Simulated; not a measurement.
Level of theory: DFT PBE, scalar-relativistic, plane waves, PAW. Settings: cutoff 420 eV, Γ-centred meshes spaced at most about 0.3 Å⁻¹ (2π included), Gaussian smearing. No spin polarisation in the final relaxations.

All energies are static (0 K, no zero-point motion). All come from trial cells, and lower structures may exist.

Problem. Which of these relaxed structures of TlF is the lowest in energy?
1.

Space group P6/mmm (No. 191). a = 5.831 Å, b = 5.831 Å, c = 4.888 Å, α = 90.00°, β = 90.00°, γ = 120.00°
```json
{"atom": "Tl", "site": "1b", "symmetry": "6/mmm", "x": "0.0000", "y": "0.0000", "z": "0.5000"}
{"atom": "F", "site": "1a", "symmetry": "6/mmm", "x": "0.0000", "y": "0.0000", "z": "0.0000"}
```

2.

Space group Fm-3m (No. 225). a = 5.687 Å, b = 5.687 Å, c = 5.687 Å, α = 90.00°, β = 90.00°, γ = 90.00°
```
atom  site  symmetry       x       y       z
  Tl    4b      m-3m  0.5000  0.0000  0.0000
   F    4a      m-3m  0.0000  0.0000  0.0000
```

Solution. 2. It has the rock salt type, space group Fm-3m (No. 225); the next, 1, with space group P6/mmm (No. 191), lies 0.34 eV/atom higher. Counting F atoms around Tl (those within 1.25 times the shortest such distance or 1.15 times the sum of covalent radii, 1.27 where that leaves under three; the shortest distance is added where it exceeds 1.18 times the sum of covalent radii), the lowest has Tl 6 from 2.8 Å and the next has Tl 2 from 2.4 Å.

Weakly bound directions are ill-defined at this level, which has no dispersion term (P6/mmm), and this can change margins and order among such cells. Spin–orbit coupling, which can matter for Tl, is left out. With atoms moved at random, Fm-3m came back. Other cells relaxed within their symmetry can be saddle points. The part of the Crystallography Open Database at hand lists TlF in space groups No. 28, 57, 69, 129, 139; no cell shown has one of them. Some structure types and database cells were kept out of the candidates from the start, so a known form may be missing.

Timing: of two of the runs behind this (PBE cell relaxation; inputs of 2 atoms), the shorter took 5.8 s of wall time and the longer 16 s, on one thread of Intel Xeon at 2.5 GHz (Skylake/Cascade Lake). Launch command: `dft run input.yaml --threads 1 --pin off --max-ram 2560MiB --backend cpu --events-out ev --progress --plain --runs-dir out`. The hosts were shared, so the times are rough. The program was a development build.
